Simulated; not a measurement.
# In started on an O site next to O started on an In site in bixbyite In2O3, 80 atoms, charge 0

Computed with DFT, PBEsol, PAW, plane waves.

Command:

```sh
dft run in.yaml --threads 8 --pin off --max-ram 118750MiB --runs-dir r --events-out ev --progress --plain --backend cuda --devices 0, --max-vram 170GiB
```

The input less its lattice and atoms:

```yaml
crystal:
  symmetry: { detect: false }
kpoints:
  mp_grid: { grid: [1, 1, 1], shift: [0.25, 0.25, 0.25] }
hamiltonian:
  xc: pbesol
scf:
  occupations: { method: fermi_dirac, width: 0.01 }
relax:
  f_tol: 0.03
  max_steps: 80
  escape_saddle: false
  adjacent_minimum: "off"
output:
  forces: true
  eigenvalues: true
  populations: true
```

Start:

```
In O
1.0
    10.16144    0.00000    0.00000
     0.00000   10.16144    0.00000
     0.00000    0.00000   10.16144
In O
32 48
Direct
  0.25300 0.25232 0.24671
  0.46965 0.00092 0.24543
  0.03378 0.99970 0.74602
  0.25156 0.46495 0.00098
  0.75371 0.03651 0.00035
  0.99930 0.24913 0.46500
  0.99985 0.75058 0.03631
  0.03483 0.49543 0.25001
  0.24986 0.03536 0.50030
  0.49789 0.25183 0.03361
  0.60925 0.34460 0.38252
  0.53341 0.50033 0.25142
  0.74987 0.53037 0.99962
  0.24977 0.96427 0.99678
  0.53518 0.00215 0.75112
  0.96592 0.99959 0.25466
  0.74966 0.25172 0.24746
  0.75142 0.46261 0.49836
  0.25300 0.53227 0.49969
  0.99949 0.74835 0.53507
  0.99828 0.24606 0.96720
  0.24859 0.74545 0.25097
  0.50317 0.75304 0.46329
  0.24857 0.25081 0.74717
  0.46625 0.50018 0.74609
  0.75149 0.75244 0.74969
  0.24843 0.74947 0.74620
  0.74980 0.75471 0.24836
  0.75177 0.25189 0.74896
  0.96502 0.49746 0.75121
  0.75069 0.96618 0.49978
  0.49910 0.74850 0.96459
  0.39026 0.15595 0.38433
  0.11303 0.15445 0.61831
  0.38038 0.39353 0.15593
  0.38147 0.60982 0.34648
  0.62243 0.10939 0.15551
  0.15401 0.38323 0.38910
  0.34608 0.38197 0.61096
  0.15500 0.61889 0.10421
  0.10983 0.34443 0.12293
  0.11562 0.11256 0.34737
  0.34669 0.11935 0.11175
  0.60579 0.65403 0.11885
  0.39016 0.84115 0.11584
  0.84319 0.88161 0.10829
  0.65593 0.38060 0.11152
  0.49824 0.25257 0.53568
  0.88158 0.11380 0.84357
  0.65404 0.11936 0.61233
  0.84246 0.11544 0.39181
  0.38064 0.11040 0.65595
  0.89101 0.34743 0.61676
  0.89031 0.15525 0.11766
  0.88042 0.39221 0.34727
  0.88565 0.60851 0.15469
  0.10903 0.84730 0.88073
  0.11834 0.61011 0.65805
  0.11978 0.39015 0.84539
  0.10707 0.65288 0.38095
  0.61814 0.89120 0.34434
  0.12105 0.89442 0.15638
  0.34495 0.88522 0.38983
  0.15401 0.88251 0.61396
  0.34597 0.61723 0.88992
  0.39475 0.34447 0.88699
  0.60830 0.15748 0.88034
  0.15348 0.11769 0.89031
  0.88856 0.65406 0.88236
  0.88475 0.89209 0.65226
  0.65644 0.88315 0.88810
  0.61022 0.84593 0.61785
  0.39157 0.65345 0.61380
  0.88870 0.84644 0.38335
  0.61333 0.61271 0.84532
  0.61908 0.39064 0.65113
  0.38054 0.89061 0.84633
  0.84266 0.61346 0.60834
  0.65459 0.61820 0.38855
  0.84695 0.38023 0.89124
```

Steps:

```csv
step,energy less the first (eV),largest force component (eV/Å)
start,0.000,10.319
1,-5.240,4.714
2,-7.541,1.805
3,-8.856,1.989
4,-9.691,2.383
5,-10.346,1.718
6,-10.970,1.383
7,-11.731,1.239
8,-12.390,1.117
9,-12.572,3.317
10,-12.942,0.520
11,-13.292,0.795
12,-13.543,0.927
13,-13.812,0.942
14,-13.967,0.323
15,-14.041,0.132
16,-14.041,0.132
17,-14.052,0.058
18,-14.053,0.012
```

End:

```
In O
1.0
    10.16144    0.00000    0.00000
     0.00000   10.16144    0.00000
     0.00000    0.00000   10.16144
In O
32 48
Direct
  0.25176 0.25745 0.24532
  0.46756 0.00323 0.24700
  0.03766 0.00441 0.74576
  0.25297 0.47269 0.99602
  0.75449 0.03765 0.99842
  0.00158 0.25428 0.46338
  0.00333 0.75491 0.02959
  0.03392 0.50400 0.24685
  0.23752 0.03040 0.47973
  0.50133 0.25308 0.02924
  0.50934 0.25920 0.52054
  0.53169 0.50943 0.24292
  0.75234 0.53545 0.99872
  0.25425 0.97198 0.99540
  0.55088 0.99570 0.75215
  0.96614 0.00118 0.24561
  0.75218 0.24888 0.24854
  0.75815 0.47355 0.50102
  0.25076 0.53939 0.49644
  0.00237 0.75267 0.53105
  0.00206 0.25324 0.96442
  0.25120 0.75257 0.24318
  0.50079 0.75601 0.46396
  0.24492 0.26395 0.74547
  0.46857 0.50551 0.74494
  0.75601 0.75092 0.74945
  0.25559 0.75961 0.74444
  0.75199 0.75214 0.24771
  0.75365 0.25286 0.74674
  0.97028 0.50530 0.74896
  0.75307 0.96724 0.49862
  0.50186 0.75261 0.96325
  0.39060 0.16297 0.37731
  0.11805 0.15736 0.61087
  0.38389 0.39568 0.14972
  0.38272 0.61488 0.34249
  0.61942 0.11268 0.15295
  0.15280 0.38676 0.38655
  0.34838 0.39002 0.60450
  0.15505 0.62191 0.10548
  0.11098 0.35118 0.11478
  0.11518 0.11752 0.33480
  0.34774 0.12330 0.10672
  0.61202 0.65809 0.11457
  0.39254 0.84915 0.11418
  0.84768 0.88450 0.10761
  0.65501 0.38517 0.11705
  0.40928 0.14957 0.68084
  0.88663 0.11356 0.84299
  0.66039 0.12041 0.60746
  0.84813 0.12017 0.38857
  0.39396 0.02215 0.61170
  0.89653 0.34924 0.61772
  0.89146 0.15843 0.11620
  0.87714 0.39318 0.34427
  0.88338 0.61348 0.15184
  0.11458 0.85124 0.87778
  0.12209 0.61433 0.65275
  0.11834 0.39686 0.84598
  0.11077 0.65803 0.37751
  0.61929 0.89057 0.34323
  0.11993 0.89508 0.14951
  0.34512 0.88348 0.37949
  0.15121 0.88390 0.60295
  0.34764 0.62364 0.88479
  0.39293 0.35252 0.87833
  0.61772 0.15769 0.88246
  0.15750 0.12430 0.88469
  0.89400 0.65650 0.88106
  0.88508 0.89350 0.65368
  0.66306 0.88113 0.89178
  0.62021 0.84113 0.61524
  0.39238 0.66153 0.61406
  0.89146 0.84763 0.37929
  0.62147 0.61077 0.84354
  0.62289 0.39583 0.64417
  0.38967 0.89515 0.84670
  0.85124 0.62173 0.60829
  0.65369 0.61241 0.38592
  0.84660 0.38492 0.88860
```

Self-consistency was reached.

Time: 18 s of wall time on one NVIDIA GB200 with 8 processor threads, on a host shared with other runs; peak host memory 1.9 GiB.

(1) How much energy did the relaxation gain, and which atom moved most?

The one k point has no symmetry partners, which can distort the end along one axis.

## Answers

(1) 14.05 eV in 18 steps, from a start with small random displacements; atom 48 (O) moved 2.02 Å, the median atom 0.08 Å (drift of the whole cell removed).
